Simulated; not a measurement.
Computed with an electronic-structure code, DFT PBE, scalar-relativistic, plane waves, PAW. Several structures of Mg3ZrN were relaxed, and the powder pattern of one of them was computed from 10° to 70° in 2θ (λ = 1.5406 Å; lines under 1 % are left out).

Cu Kα1 powder pattern (kinematic, no thermal factors).
```
2θ (°)  relative intensity
 17.33                  24
 26.12                   5
 31.76                  27
 32.97                  22
 35.07                  20
 36.40                 100
 41.57                  16
 44.24                   2
 48.03                  25
 53.73                   1
 55.48                   6
 56.58                  19
 57.35                   7
 59.64                   5
 63.34                   3
 63.78                  19
 66.35                   3
 67.06                   3
 68.33                  17
 69.16                  14
```

Task: Which structure gives it?
A. Space group P4/mmm (No. 123), tetragonal, a = 3.205 Å, c = 8.797 Å. Mg on a site of symmetry 4mm is surrounded by 1 N at 2.26 Å, 8 Mg at 3.12–3.20 Å and 4 Zr at 3.20 Å; around Zr lie 4 N at 2.27 Å, 8 Mg at 3.20 Å and 4 Zr at 3.20 Å; N has 2 Mg at 2.26 Å and 4 Zr at 2.27 Å; 1 more site not described.
B. Space group P4/nmm (No. 129), tetragonal, a = 3.235 Å, c = 17.703 Å. Around Mg on its first site lie 1 N at 2.28 Å, 8 Mg at 3.13–3.23 Å and 4 Zr at 3.24 Å; around Zr lie 5 N at 2.23–2.29 Å, 8 Zr at 3.18–3.23 Å and 4 Mg at 3.24 Å; N is surrounded by 5 Zr at 2.23–2.29 Å and 1 Mg at 2.28 Å; 2 more sites not described.
C. Space group P3m1 (No. 156), trigonal, a = 3.251 Å, c = 10.227 Å. Mg on its first site has 3 N at 2.26 Å, 3 Zr at 3.08 Å and 9 Mg at 3.24–3.25 Å; Zr is surrounded by 3 N at 2.22 Å, 6 Mg at 3.08–3.19 Å and 6 Zr at 3.25 Å; N is surrounded by 3 Zr at 2.22 Å and 3 Mg at 2.26 Å; 2 more sites not described.

Result: C. Its strongest line, at 2θ = 36.40°, has d = λ/(2 sin θ) = 2.466 Å and is the (1 0 2) reflection of the conventional P3m1 cell with a = 3.251 Å, c = 10.227 Å. The others have their strongest lines at 10.0° (A); 34.3° (B).

The cells needn't be stable.
